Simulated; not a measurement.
**TlF: the band gap up the ladder of functionals**

The task here is to estimate one member of a computed series from the others.

Program: an electronic-structure code. PAW datasets, plane waves. These are computed values for a spin-unpolarised cell that may be hypothetical; none is a measurement.

**Starting point**

The cell was relaxed beforehand with r2SCAN.

Space group Pm-3m (No. 221), cubic; conventional cell a = 3.360 Å, 18.97 Å³ an atom. Tl has 8 F at 2.91 Å; F has 8 Tl at 2.91 Å.

As a file:

```cif
data_structure
_symmetry_space_group_name_H-M 'Pm-3m'
_symmetry_Int_Tables_number 221
_cell_length_a 3.3601
_cell_length_b 3.3601
_cell_length_c 3.3601
_cell_angle_alpha 90.000
_cell_angle_beta 90.000
_cell_angle_gamma 90.000
_cell_volume 37.94
loop_
_atom_site_label
_atom_site_type_symbol
_atom_site_symmetry_multiplicity
_atom_site_Wyckoff_symbol
_atom_site_fract_x
_atom_site_fract_y
_atom_site_fract_z
_atom_site_occupancy
Tl1 Tl 1 a 0.00000 0.00000 0.00000 1
F1 F 1 b 0.50000 0.50000 0.50000 1
```

Set-up of the first run:

File input.yaml:

```yaml
crystal:
  lattice:
    - [3.3600774363, 0.0, 0.0]
    - [0.0, 3.3600774363, 0.0]
    - [0.0, 0.0, 3.3600774363]
  atoms:
    - { symbol: Tl, position: [0.0, 0.0, 0.0] }
    - { symbol: F, position: [0.5, 0.5, 0.5] }
kpoints:
  mp_grid: { grid: [8, 8, 8] }
  band_path:
    path:
      - [[0.0, 0.0, 0.0], [-9.378753768638e-51, 0.5, 5.73180226015e-35], [0.5, 0.5, 1.719540678045e-34], [0.0, 0.0, 0.0], [0.5, 0.5, 0.5], [-9.378753768638e-51, 0.5, 5.73180226015e-35]]
      - [[0.5, 0.5, 0.5], [0.5, 0.5, 1.719540678045e-34]]
    npoints: 10
hamiltonian:
  xc: pbe
scf:
  occupations: { method: fermi_dirac, width: 0.02 }
  n_extra_bands: 4
output:
  forces: true
  stress: true
  eigenvalues: true
```

Started as:

```
> dft run input.yaml --threads 2 --pin off --max-ram 2211MiB --backend cpu --events-out ev --progress --plain --runs-dir out
```

Steps of the session up to this table: Band structure with PBE; r2SCAN; HSE06 at the same geometry; PBE+SOC at the same geometry; Single point with PBE0; LDA at the same geometry; Quasiparticle levels, G0W0@PBE; One-shot GW from PBE; DDH-PBE0 at the same geometry; HSE06+SOC at the same geometry; Single point with r2SCANh; LC-ωPBE at the same geometry.

One table of the session follows, with a row left open; its other results are not shown here.

| level | gap (eV) |
| --- | --- |
| PBE | 1.41 |
| r2SCAN | 1.72 |
| HSE06 | ? |
| PBE+SOC | 1.23 |
| PBE0 | 2.42 |
| LDA | 1.34 |
| G0W0@PBE (113 empty bands) | 2.49 |
| G0W0@PBE (281 empty bands) | 2.68 |
| DDH-PBE0 | 2.13 |
| HSE06+SOC | 1.66 |
| r2SCANh | 2.11 |
| LC-ωPBE | 5.65 |

**Question.** Estimate the row for HSE06.

**Answer.** gap (eV): 1.81. In the column «gap (eV)» it lies between r2SCAN (1.72) and r2SCANh (2.11).

Meshes: PBE 8×8×8, r2SCAN 8×8×8, HSE06 6×6×6, PBE+SOC 8×8×8, PBE0 6×6×6, LDA 8×8×8, DDH-PBE0 6×6×6, HSE06+SOC 4×4×4, r2SCANh 6×6×6, LC-ωPBE 6×6×6.

In words: The gap runs from 1.23 eV (PBE+SOC) to 5.65 eV (LC-ωPBE). PBE reaches 53 % of the G0W0@PBE value, and r2SCAN 64 %. PBE0 lies 0.60 eV above HSE06, which differs from it by screening the long-range exchange. G0W0 values are finite-basis, finite-mesh values.

Limits of these values: Warnings in the runs' records: stress scf threshold loose, stress exchange threshold loose.

Run times: 12 timed runs behind this (inputs of 2 atoms) took 2.7 s to 2.5 min of wall time each (median 80 s), on 2 threads of Intel Xeon at 2.5 GHz (Skylake/Cascade Lake). Of these: PBE band structure, 2.7 s; LDA single point, 4.4 s; r2SCAN single point, 5.7 s; r2SCANh single point, 2 min; HSE06 single point, 2.2 min; PBE0 single point, 2.5 min. The times give a sense of scale, and aren't a controlled comparison. The hosts were shared, and the program was a development build.
